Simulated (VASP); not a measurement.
# MnS: relaxed cell and band gap

MnS, Fm-3m (no. 225), 2 atoms in the cell. MN15-L (libxc); PAW potentials Mn_pv, S (PBE set).

## Input

INCAR.step1:
```
ALGO     = Normal         # electronic algorithm
EDIFF    = 1E-5           # SCF threshold, eV
ENCUT    = 600            # plane-wave cutoff, eV
GGA      = PE             # functional
GGA_COMPAT= False        
ISIF     = 2              # what is computed and relaxed
ISMEAR   = 0              # smearing method
ISPIN    = 2              # spin polarisation
KPAR     = 4            
LASPH    = True           # aspherical terms in the spheres
LCHARG   = False          # write CHGCAR
LMAXMIX  = 4              # l up to which the mixer works
LORBIT   = 11             # projections on sites
LREAL    = False          # projectors in reciprocal space
LWAVE    = True           # write WAVECAR
MAGMOM   = 4 0            # initial moments
NELM     = 150            # most SCF steps
PREC     = Accurate       # precision mode
SIGMA    = 0.02           # smearing width, eV
```

INCAR.step2, as INCAR.step1 but for:
```
- ALGO = Normal
- EDIFF = 1E-5
- GGA = PE
- ISIF = 2
- LWAVE = True
+ ALGO = All
+ EDIFF = 1E-7
+ EDIFFG = -0.005
+ IBRION = 2
+ ISIF = 3
+ ISTART = 1
+ LIBXC1 = MGGA_X_MN15_L
+ LIBXC2 = MGGA_C_MN15_L
+ LMIXTAU = True
+ LWAVE = False
+ METAGGA = LIBXC
+ NSW = 60
```

INCAR.step3, as INCAR.step2 but for:
```
- ISTART = 1
- NSW = 60
+ NSW = 40
```

INCAR.step4, as INCAR.step3 but for:
```
- EDIFFG = -0.005
- IBRION = 2
- ISIF = 3
- NSW = 40
+ ISIF = 2
+ NBANDS = 20
```

KPOINTS:
```
k-points
0
Gamma
  7 7 7
```

KPOINTS_OPT:
```
path GXWKGLUWLK,UX
8
line-mode
reciprocal
 0.0000000000  0.0000000000  0.0000000000  G
 0.5000000000  0.0000000000  0.5000000000  X

 0.5000000000  0.0000000000  0.5000000000  X
 0.5000000000  0.2500000000  0.7500000000  W

 0.5000000000  0.2500000000  0.7500000000  W
 0.3750000000  0.3750000000  0.7500000000  K

 0.3750000000  0.3750000000  0.7500000000  K
 0.0000000000  0.0000000000  0.0000000000  G

 0.0000000000  0.0000000000  0.0000000000  G
 0.5000000000  0.5000000000  0.5000000000  L

 0.5000000000  0.5000000000  0.5000000000  L
 0.6250000000  0.2500000000  0.6250000000  U

 0.6250000000  0.2500000000  0.6250000000  U
 0.5000000000  0.2500000000  0.7500000000  W

 0.5000000000  0.2500000000  0.7500000000  W
 0.5000000000  0.5000000000  0.5000000000  L

 0.5000000000  0.5000000000  0.5000000000  L
 0.3750000000  0.3750000000  0.7500000000  K

 0.6250000000  0.2500000000  0.6250000000  U
 0.5000000000  0.0000000000  0.5000000000  X
```

POSCAR.step1:
```
MnS
1.0
    0.0000000000      2.6045000000      2.6045000000
    2.6045000000      0.0000000000      2.6045000000
    2.6045000000      2.6045000000      0.0000000000
Mn S
1 1
Direct
    0.0000000000      0.0000000000      0.0000000000
    0.5000000000      0.5000000000      0.5000000000
```

Commands (each step's output is kept before the next begins):
```
cat potpaw_PBE.64/Mn_pv/POTCAR potpaw_PBE.64/S/POTCAR > POTCAR
cp INCAR.step1 INCAR
cp POSCAR.step1 POSCAR
mpirun -np 4 vasp_std > vasp.out
cp INCAR.step2 INCAR
mpirun -np 4 vasp_std > vasp.out
cp CONTCAR POSCAR
rm WAVECAR CHG
cp INCAR.step3 INCAR
mpirun -np 4 vasp_std > vasp.out
cp CONTCAR POSCAR
rm WAVECAR CHG
cp INCAR.step4 INCAR
mpirun -np 4 vasp_std > vasp.out
```

## Result

- Volume (Å³/atom): 17.57
- Change from the starting volume (fraction): -0.006
- Gap, path and mesh (eV): 0.16
- Moment (μB/cell): 5.00

Cell before and after relaxation:

|  | a (Å) | b (Å) | c (Å) | α (°) | β (°) | γ (°) |
|---|---|---|---|---|---|---|
| start | 3.683 | 3.683 | 3.683 | 60.00 | 60.00 | 60.00 |
| relaxed | 3.676 | 3.676 | 3.676 | 60.00 | 60.00 | 60.00 |

Limits: Only one ferromagnetic start was run, so another order may lie lower, and runs that end with different moments don't compare functionals or settings alone.

VASP 6.6.1 took 786 s on 4 cores (Intel Xeon Platinum 8259CL @ 2.50GHz (Skylake/Cascade Lake)), a shared host.
